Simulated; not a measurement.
**What a trial cell of K2BeTe2 relaxes into**

All numbers below come from DFT PBE, scalar-relativistic, plane waves, PAW. Cutoff 420 eV, Γ-centred k mesh, Gaussian smearing, no spin polarisation in the final step.

K2BeTe2 was placed on the ThCr2Si2 structure type (I4/mmm, No. 139), with Be in place of Th, K in place of Cr, Te in place of Si, at a guessed volume.

```
CELL_PARAMETERS angstrom
-2.39236 2.39236 6.27697
2.39236 -2.39236 6.27697
2.39236 2.39236 -6.27697
ATOMIC_POSITIONS crystal
K 0.25000 0.75000 0.50000
K 0.75000 0.25000 0.50000
Be 0.00000 0.00000 0.00000
Te 0.62600 0.62600 0.00000
Te 0.37400 0.37400 0.00000
```

Cell and atoms relax at zero pressure; the relaxation can't lower the symmetry of the start. After a coarse first stage the cell is made exact in the group found at 0.06 Å.

Formation energies are uncorrected and refer to the elements' standard structures at the same level.

(1) What does it relax into?

(2) What are its volume, energy, density and gap?

## Answers

(1) It keeps I4/mmm (No. 139), but not the shape of the type it started on. Conventional cell: a = 6.816 Å, c = 12.693 Å. Around K lie 4 Te at 3.54 Å; around Be lie 2 Te at 2.22 Å; Te has 1 Be at 2.22 Å.

Space group I4/mmm (No. 139). a = 6.816 Å, b = 6.816 Å, c = 12.693 Å, α = 90.00°, β = 90.00°, γ = 90.00°
| atom | site | symmetry | x | y | z |
| --- | --- | --- | --- | --- | --- |
| K | 4d | -4m2 | 0.5000 | 0.0000 | 0.2500 |
| Be | 2a | 4/mmm | 0.0000 | 0.0000 | 0.0000 |
| Te | 4e | 4mm | 0.5000 | 0.5000 | 0.3253 |

(2) The volume per atom is 58.97 Å³ and the density is 1.93 g/cm³. The energy over the elements is -0.668 eV/atom and the gap on the 6×6×6 mesh is 2.46 eV.

The final run used a 6×6×6 mesh on its 5-atom cell and 0.02 eV smearing. Spin–orbit coupling is left out. A structure relaxed within its symmetry needn't be a true minimum. The steps took of the order of 9 core-minutes in all.